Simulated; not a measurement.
Input deck for the program, then the block of the output on the nuclei.

The cell is an entry of the Crystallography Open Database (COD), ions relaxed with PBE at fixed cell.

```yaml
crystal:
  lattice:
    - [3.9037, -3.9079, 0.0]
    - [3.9037, 3.9079, 0.0]
    - [-0.0187463405, 0.0, 7.8976777514]
  atoms:
    - { symbol: Na, position: [0.7505784522, 0.2494215478, 0.5] }
    - { symbol: Na, position: [0.2494215478, 0.7505784522, 0.5] }
    - { symbol: La, position: [0.7527263673, 0.2472736327, 0.0] }
    - { symbol: La, position: [0.2472736327, 0.7527263673, 0.0] }
    - { symbol: Mg, position: [0.7481252631, 0.7481252631, 0.7451231575] }
    - { symbol: Mg, position: [0.2518747369, 0.2518747369, 0.2548768425] }
    - { symbol: W, position: [0.2479555548, 0.2479555548, 0.7332494017] }
    - { symbol: W, position: [0.7520444452, 0.7520444452, 0.2667505983] }
    - { symbol: O, position: [0.6958500783, 0.6958500783, 0.4910702075] }
    - { symbol: O, position: [0.3041499217, 0.3041499217, 0.5089297925] }
    - { symbol: O, position: [0.8056304113, 0.8056304113, 1.0060586402] }
    - { symbol: O, position: [0.1943695887, 0.1943695887, -0.0060586402] }
    - { symbol: O, position: [0.4903204742, 0.4903204742, 0.8096635998] }
    - { symbol: O, position: [0.5096795258, 0.5096795258, 0.1903364002] }
    - { symbol: O, position: [0.0098889925, 0.0098889925, 0.7031781479] }
    - { symbol: O, position: [0.9901110075, 0.9901110075, 0.2968218521] }
    - { symbol: O, position: [0.4937712839, 0.0099151437, 0.7680636747] }
    - { symbol: O, position: [0.9900848563, 0.5062287161, 0.2319363253] }
    - { symbol: O, position: [0.5062287161, 0.9900848563, 0.2319363253] }
    - { symbol: O, position: [0.0099151437, 0.4937712839, 0.7680636747] }
kpoints:
  mp_grid: { grid: [4, 4, 3] }
scf:
  occupations: { method: fermi_dirac, width: 0.02 }
hamiltonian:
  xc: r2scan
  pseudopotentials: { kind: paw }
output:
  forces: true
  stress: true
  populations: true
  efg:
    quadrupole_moments_barn: { Na: 0.104, La: 0.206, Mg: 0.1994, O: -0.02558 }
    contact_densities: true
```

```sh
dft run input.yaml --threads 1 --pin off --max-ram 3072MiB --backend cpu --events-out ev --progress --plain --runs-dir out
```

Of the output, the block on the nuclei alone is shown; the set-up, the SCF iterations, energies, forces and stress are cut. One atom of each set with nearly equal values is shown.

```
--- PAW observables at the nuclei: V_zz in 10²¹ V/m², potentials from the cell's mean, atoms counted from 1 ---
  atom   1  Na V_zz =    -0.973703   η = 0.0651   by run symmetry: allowed   C_q = -2.4486 MHz
            electrostatic potential = -984.326288 V   contact ρ = 5892.324265 e/Å³
  atom   3  La V_zz =   -14.821129   η = 0.3761   by run symmetry: allowed   C_q = -73.8249 MHz
            electrostatic potential = -9874.648200 V   contact ρ = 2245796.093656 e/Å³
  atom   5  Mg V_zz =    -0.439776   η = 0.0496   by run symmetry: allowed   C_q = -2.1204 MHz
            electrostatic potential = -1108.257874 V   contact ρ = 7781.584907 e/Å³
  atom   7  W  V_zz =    +9.283966   η = 0.4218   by run symmetry: allowed
            electrostatic potential = -14802.529090 V   contact ρ = 8818125.135950 e/Å³
  atom   9  O  V_zz =    -1.035417   η = 0.8980   by run symmetry: allowed   C_q = +0.6404 MHz
            electrostatic potential = -626.119435 V   contact ρ = 2152.524828 e/Å³
  atom  11  O  V_zz =    +2.453758   η = 0.1716   by run symmetry: allowed   C_q = -1.5177 MHz
            electrostatic potential = -627.028427 V   contact ρ = 2151.647544 e/Å³
  atom  13  O  V_zz =    +2.061678   η = 0.4144   by run symmetry: allowed   C_q = -1.2752 MHz
            electrostatic potential = -626.648744 V   contact ρ = 2151.751069 e/Å³
  atom  15  O  V_zz =    -0.930700   η = 0.7502   by run symmetry: allowed   C_q = +0.5757 MHz
            electrostatic potential = -626.388360 V   contact ρ = 2152.286183 e/Å³
  atom  17  O  V_zz =    +1.490483   η = 0.5934   by run symmetry: allowed   C_q = -0.9219 MHz
            electrostatic potential = -626.418247 V   contact ρ = 2151.901402 e/Å³
```

Hardware: 1 thread of AMD EPYC 9R45 (Zen 5) (x86_64; 16 cores open to the job, memory cap 3.0 GiB, no GPU), a shared host with a load of 0.3 a core. Wall time 26 s, CPU time 26 s, peak memory 1.3 GiB.

The largest force is 0.4 eV/Å, so the atoms aren't at the calculated equilibrium and relaxing them would move these values. Without spin–orbit coupling the gradients at and beside W can be off by some per cent, at some sites by more.
